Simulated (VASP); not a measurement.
# C₂H₄F₂: training a force field on the fly

C₂H₄F₂, molecule in box, 8 atoms in the cell. PBE, machine-learned force field trained on the fly; PAW potentials C, F, H (PBE set).

## Input

INCAR.step1:
```
SYSTEM = H2CF
PREC = Normal
ENCUT = 400
EDIFF = 1E-5
LREAL = .FALSE.
ALGO = Fast
NELMIN = 4
NELM = 100
ISYM = 0
ISMEAR = 0
SIGMA = 0.05
LWAVE = .FALSE.
LCHARG = .FALSE.
IBRION = 0
ISIF = 2
TEBEG = 300
POTIM = 0.7
RANDOM_SEED = 999449 0 0
MDALGO = 1
ANDERSEN_PROB = 0.1
NSW = 160
ML_LMLFF = .TRUE.
ML_MODE = train
ML_CTIFOR = 1E-6
ML_WTSIF = 1E-10
ML_NMDINT = 1
ML_ICRITERIA = 0
```

INCAR.step2:
```
SYSTEM = H2CF
PREC = Normal
ENCUT = 400
EDIFF = 1E-5
LREAL = .FALSE.
ALGO = Fast
NELMIN = 4
NELM = 100
ISYM = 0
ISMEAR = 0
SIGMA = 0.05
LWAVE = .FALSE.
LCHARG = .FALSE.
IBRION = 0
ISIF = 2
TEBEG = 180
POTIM = 0.7
RANDOM_SEED = 342048 0 0
MDALGO = 3
LANGEVIN_GAMMA = 10 10 10
NSW = 2000
TEEND = 375
ML_LMLFF = .TRUE.
ML_MODE = train
ML_CTIFOR = 0.02
ML_WTSIF = 1E-10
ML_NMDINT = 2
```

INCAR.step3:
```
SYSTEM = H2CF
PREC = Normal
ENCUT = 400
EDIFF = 1E-5
LREAL = .FALSE.
ALGO = Fast
NELMIN = 4
NELM = 100
ISYM = 0
ISMEAR = 0
SIGMA = 0.05
LWAVE = .FALSE.
LCHARG = .FALSE.
ML_LMLFF = .TRUE.
ML_MODE = refit
ML_WTSIF = 1E-10
```

INCAR.step4:
```
SYSTEM = H2CF
PREC = Normal
ENCUT = 400
ISYM = 0
ISMEAR = 0
SIGMA = 0.05
LWAVE = .FALSE.
LCHARG = .FALSE.
ML_LMLFF = .TRUE.
ML_MODE = run
NWRITE = 2
IBRION = -1
NSW = 0
```

INCAR.step5:
```
SYSTEM = H2CF
PREC = Normal
ENCUT = 400
EDIFF = 1E-5
LREAL = .FALSE.
ALGO = Fast
NELMIN = 4
NELM = 100
ISYM = 0
ISMEAR = 0
SIGMA = 0.05
LWAVE = .FALSE.
LCHARG = .FALSE.
```

INCAR.step6:
```
SYSTEM = H2CF
PREC = Normal
ENCUT = 400
ISYM = 0
ISMEAR = 0
SIGMA = 0.05
LWAVE = .FALSE.
LCHARG = .FALSE.
ML_LMLFF = .TRUE.
ML_MODE = run
NWRITE = 0
IBRION = 2
NSW = 300
EDIFFG = -2E-4
ISIF = 2
```

KPOINTS:
```
k-points
0
Gamma
  1 1 1
```

POSCAR.step1:
```
H2CF
1.0
    8.0000000000      0.0000000000      0.0000000000
    0.0000000000      8.5000000000      0.0000000000
    0.0000000000      0.0000000000      8.5000000000
C F H
2 2 4
Direct
    0.5019562500      0.5945882400      0.5162764700
    0.4950437400      0.4186117600      0.5125705900
    0.6172312500      0.3568235200      0.6051941100
    0.5225687400      0.3652117600      0.3639000000
    0.6242187500      0.6339176400      0.4752529400
    0.4818937500      0.6363764700      0.6361000000
    0.4051687500      0.6431764800      0.4401235200
    0.3757812500      0.3694117600      0.5523000000
```

Commands (each step's output is kept before the next begins):
```
cat potpaw_PBE.64/C/POTCAR potpaw_PBE.64/F/POTCAR potpaw_PBE.64/H/POTCAR > POTCAR
cp INCAR.step1 INCAR
cp POSCAR.step1 POSCAR
mpirun -np 4 vasp_gam > vasp.out
cp ML_ABN ../ML_AB
cp CONTCAR POSCAR
cp ../ML_AB ML_AB
cp INCAR.step2 INCAR
mpirun -np 4 vasp_gam > vasp.out
cp ML_ABN ../ML_AB
cp CONTCAR POSCAR
cp ../ML_AB ML_AB
cp INCAR.step3 INCAR
mpirun -np 4 vasp_gam > vasp.out
cp ML_FFN ../ML_FF
cp ../ML_FF ML_FF
rm ML_AB
cp INCAR.step4 INCAR
mpirun -np 4 vasp_gam > vasp.out
cp INCAR.step5 INCAR
mpirun -np 4 vasp_gam > vasp.out
cp INCAR.step6 INCAR
cp POSCAR.step1 POSCAR
mpirun -np 4 vasp_gam > vasp.out
cp CONTCAR ../POSCAR.min
cp CONTCAR POSCAR
cp INCAR.step5 INCAR
mpirun -np 4 vasp_gam > vasp.out
cp INCAR.step4 INCAR
mpirun -np 4 vasp_gam > vasp.out
```

## Result

- Force error of the fit (eV/Å): 0.007
- Energy error of the fit (eV/atom): 0.0001
- DFT steps: 340

The training runs are MD at 180 to 375 K, 1.5 ps in all.

Between the last frame of the training run and the structure relaxed on the force field, the force field gives 0.290 eV and DFT 0.286 eV.

ML_LOGFILE.step1:
```
# STATUS This line describes the overall status of each step.
# STATUS
# STATUS nstep ..... MD time step or input structure counter
# STATUS state ..... One-word description of step action
# STATUS             - "accurate"  (1) : Errors are low, force field is used
# STATUS             - "threshold" (2) : Errors exceeded threshold, structure is sampled from ab initio
# STATUS             - "learning"  (3) : Stored configurations are used for training force field
# STATUS             - "critical"  (4) : Errors are high, ab initio sampling and learning is enforced
# STATUS             - "predict"   (5) : Force field is used in prediction mode only, no error checking
# STATUS             - "predfast"  (6) : Prediction mode only, no error checking, no error estimates
# STATUS             - "interval"  (7) : Errors exceeded threshold, but too close to last sampling (ML_NMDINT)
# STATUS is ........ Integer representation of above one-word description (integer in parenthesis)
# STATUS doabin .... Perform ab initio calculation (T/F)
# STATUS iff ....... Force field available (T/F, False after startup hints to possible convergence problems)
[... 34 lines left out ...]
BEEF                  157   8.36016866E-06   1.00947112E-02   4.94902187E-03   1.00000000E-06   2.35714456E-01   1.18440204E-01
BEEF                  158   7.98732532E-06   9.76544618E-03   4.73724909E-03   1.00000000E-06   2.37298974E-01   1.19132255E-01
BEEF                  159   7.44302464E-06   9.19276632E-03   4.47916688E-03   1.00000000E-06   2.37429877E-01   1.18736166E-01
BEEF                  160   6.97935543E-06   8.28387968E-03   4.10471484E-03   1.00000000E-06   2.38990969E-01   1.19249923E-01
ERR                   157   1.34575310E-04   1.52171780E-02   5.58325223E+00
ERR                   158   1.33173082E-04   1.53300914E-02   5.58650503E+00
ERR                   159   1.33390072E-04   1.53248548E-02   5.59210357E+00
ERR                   160   1.30898481E-04   1.52895518E-02   5.62660775E+00
```

ML_LOGFILE.step2:
```
# STATUS This line describes the overall status of each step.
# STATUS
# STATUS nstep ..... MD time step or input structure counter
# STATUS state ..... One-word description of step action
# STATUS             - "accurate"  (1) : Errors are low, force field is used
# STATUS             - "threshold" (2) : Errors exceeded threshold, structure is sampled from ab initio
# STATUS             - "learning"  (3) : Stored configurations are used for training force field
# STATUS             - "critical"  (4) : Errors are high, ab initio sampling and learning is enforced
# STATUS             - "predict"   (5) : Force field is used in prediction mode only, no error checking
# STATUS             - "predfast"  (6) : Prediction mode only, no error checking, no error estimates
# STATUS             - "interval"  (7) : Errors exceeded threshold, but too close to last sampling (ML_NMDINT)
# STATUS is ........ Integer representation of above one-word description (integer in parenthesis)
# STATUS doabin .... Perform ab initio calculation (T/F)
# STATUS iff ....... Force field available (T/F, False after startup hints to possible convergence problems)
[... 34 lines left out ...]
BEEF                 1997   1.34386287E-05   1.14755430E-02   4.95835981E-03   1.00299187E-02   1.06326619E-01   7.31903837E-02
BEEF                 1998   1.44162831E-05   1.27865406E-02   5.36266717E-03   1.00299187E-02   1.06338669E-01   7.38031355E-02
BEEF                 1999   1.48904756E-05   1.31290214E-02   5.45388688E-03   1.00299187E-02   1.06521859E-01   7.41404845E-02
BEEF                 2000   1.04619219E-05   9.82966669E-03   4.34400386E-03   9.97253735E-03   1.05574175E-01   7.24874182E-02
ERR                  1968   1.27205022E-04   1.54512671E-02   5.35438872E+00
ERR                  1978   1.34333397E-04   1.54829222E-02   5.37256966E+00
ERR                  1990   1.39787647E-04   1.55761732E-02   5.34773530E+00
ERR                  2000   1.42579776E-04   1.55852445E-02   5.39277218E+00
```

ML_LOGFILE.step3:
```
# STATUS This line describes the overall status of each step.
# STATUS
# STATUS nstep ..... MD time step or input structure counter
# STATUS state ..... One-word description of step action
# STATUS             - "accurate"  (1) : Errors are low, force field is used
# STATUS             - "threshold" (2) : Errors exceeded threshold, structure is sampled from ab initio
# STATUS             - "learning"  (3) : Stored configurations are used for training force field
# STATUS             - "critical"  (4) : Errors are high, ab initio sampling and learning is enforced
# STATUS             - "predict"   (5) : Force field is used in prediction mode only, no error checking
# STATUS             - "predfast"  (6) : Prediction mode only, no error checking, no error estimates
# STATUS             - "interval"  (7) : Errors exceeded threshold, but too close to last sampling (ML_NMDINT)
# STATUS is ........ Integer representation of above one-word description (integer in parenthesis)
# STATUS doabin .... Perform ab initio calculation (T/F)
# STATUS iff ....... Force field available (T/F, False after startup hints to possible convergence problems)
[... 20 lines left out ...]
# BEEF bee_ave_stress ... Bayesian error estimate of stresses (average) (kB)
# BEEF              nstep       bee_energy    bee_max_force    bee_ave_force        threshold   bee_max_stress   bee_ave_stress
# BEEF                  2                3                4                5                6                7                8
# SPRSC This line shows the results of sparsification regarding the number
# SPRSC of reference structures and local reference configurations.
# SPRSC
STATUS                  0  learning  3      T      F         0         0
STATUS                  1  accurate  1      F      T         1         1
SPRSC                   0       340       340 C        264       264 F        229       229 H        497       497
ERR                     0   6.68880291E-05   7.47038801E-03   5.22610749E+00
```

Limits: the nuclei move classically.

VASP 6.6.1 took 856 s on 4 cores (Intel Xeon Platinum 8488C (Sapphire Rapids)), a shared host.
